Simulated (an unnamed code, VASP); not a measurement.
Two plane-wave programs on MgSe

```
CELL_PARAMETERS angstrom
0.00000 2.73627 2.63749
2.73627 0.00000 2.63749
2.73627 2.73627 0.00000
ATOMIC_POSITIONS crystal
Mg 0.00000 0.00000 0.00000
Se 0.50000 0.50000 0.50000
```

Change from the starting cell: uniaxial_z strain -3.6%.

Alike in both runs: task single point; functional r2SCAN; k mesh 8 × 8 × 8; no spin polarisation.

```csv
,VASP,unnamed code
version,VASP 6.6.1,unnamed code
potentials or method,"VASP PAW PBE potentials, release 64 (Mg, Se)","plane waves, PAW"
plane-wave cutoff (eV),520,500
occupations,"gaussian, width 0.01 eV",fixed
valence electrons in the cell,8,26
```

|  | VASP | unnamed code | unnamed code less VASP |
| --- | --- | --- | --- |
| gap on the k mesh at the Fermi level (eV) | 2.33 | 2.37 | +0.038 |
| pressure (GPa) | 2.5 | 2.8 | +0.30 |
| largest component of the traceless stress (GPa) | 2.73 | 2.76 | +0.033 |

The two sets of potentials don't hold the same shells in valence.

Caveats: the PAW data sets were made with another functional, which shifts forces and pressure a little (VASP). A k mesh can miss the band edges.
